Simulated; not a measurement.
The calculation used an electronic-structure code, DFT PBE, scalar-relativistic, plane waves, PAW. Settings: cutoff 420 eV, Γ-centred meshes spaced at most about 0.3 Å⁻¹, and about 0.25 Å⁻¹ or finer for metals (2π included), Gaussian smearing. No spin polarisation.

Each guess is relaxed in cell and atoms at zero pressure, on a coarse mesh first where it starts far from rest and then on a converged one. The steps can't lower the symmetry of the start, but it can rise. Energies are static (0 K, no zero-point motion).

Two unrelaxed guesses for Ga₃PN₂:

A.

```xyz
6
Lattice="5.2263 0.0000 0.0000 -2.6132 4.5261 0.0000 0.0000 0.0000 4.3279" Properties=species:S:1:pos:R:3 pbc="T T T"
Ga    2.6132    0.0000    2.1640
Ga   -1.3066    2.2631    2.1640
Ga    1.3066    2.2631    2.1640
P     0.0000    0.0000    0.0000
N     0.0000    3.0174    0.0000
N     2.6132    1.5087    0.0000
```

B.

```xyz
6
Lattice="2.6139 1.5091 4.1399 -2.6139 1.5091 4.1399 0.0000 -3.0183 4.1399" Properties=species:S:1:pos:R:3 pbc="T T T"
Ga   -1.3069    0.7546    2.0699
Ga    1.3069    0.7546    2.0699
Ga    0.0000   -1.5091    2.0699
P     0.0000    0.0000    0.0000
N     0.0000    0.0000    7.7628
N     0.0000    0.0000    4.6569
```

**Question.** Do they relax into the same structure? If not, which is lower?

**Answer.** No. B ends lower, by 13 meV/atom. A: P6/mmm at 17.1 Å³/atom → P6/mmm at 13.1 Å³/atom; B: R-3m at 16.3 Å³/atom → R-3m at 18.8 Å³/atom. Counting N or P atoms around Ga (for each partner element, those within 1.25 times its shortest distance or 1.15 times the sum of covalent radii, where it is the nearest in units of that sum or under 1.3), the end of A and the end of B both have Ga 4. End of A. Conventional cell: a = 5.654 Å, c = 2.835 Å. Ga has 4 N at 2.16 Å, 6 Ga at 2.83–2.84 Å and 4 P at 3.16 Å; P has 2 P at 2.84 Å and 12 Ga at 3.16 Å; N has 6 Ga at 2.16 Å. End of B. Conventional cell: a = 5.733 Å, c = 11.861 Å. Ga has 2 N at 1.96 Å and 2 P at 2.58 Å; P has 6 Ga at 2.58 Å; around N lie 3 Ga at 1.96 Å.

Ends held by symmetry can be saddle points. Neither end is the lowest form computed: that has P and N ordered on rock salt sites, space group P-3m1 (No. 164) and lies 0.40 eV/atom below the better end. Even the lowest of the cells shown lies +0.58 eV/atom against the elements. For metals, differences of a few meV/atom aren't resolved. Some types were kept out of the candidates beforehand, so the set may lack a known form.
